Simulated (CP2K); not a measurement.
TaP:

```
Ta P
1.0
     3.94103    0.00000    0.00000
     1.97052    3.41303    0.00000
     1.97052    1.13768    3.21784
Ta P
1 1
Direct
  0.00000 0.00000 0.00000
  0.75000 0.75000 0.75000
```

The cell was built by a generator and needn't be a form met in nature.

Program: CP2K 2026.2. Alike in all runs: task single point; level PBE; no spin polarisation; cell as given; k mesh 8 × 8 × 8; smearing fermi-dirac 0.05 eV.

**Question.** Order these runs on this cell by their pressure, lowest first.
A. potentials or basis POTENTIAL_UZH Ta GTH-PBE-q13, P GTH-PBE-q5; TZV2P-MOLOPT-PBE-GTH basis; ADDED_MOS [13]
B. potentials or basis POTENTIAL_UZH Ta GTH-PBE-q13, P GTH-PBE-q5; ccGRB-D basis; ADDED_MOS [13]
C. potentials or basis GTH_POTENTIALS Ta GTH-PBE-q13, P GTH-PBE-q5; SZV-MOLOPT-SR-GTH basis; ADDED_MOS [5]

**Answer.** A (-0.7 GPa), B (1.0 GPa), C (6.0 GPa).

Caveats: the basis of atomic orbitals isn't converged, which shifts pressures, moduli and gaps; a minimal basis gives rough bond lengths, pressures and levels (some runs).

Run times: 3 timed runs behind this (PBE single point; inputs of 2 atoms) took 8.9 to 57 s of wall time each, on one thread of Arm Neoverse V2. Launch command: `OMP_NUM_THREADS=1 cp2k.psmp -i tap_scf.inp -o tap_scf.out`. The hosts were shared with other jobs.
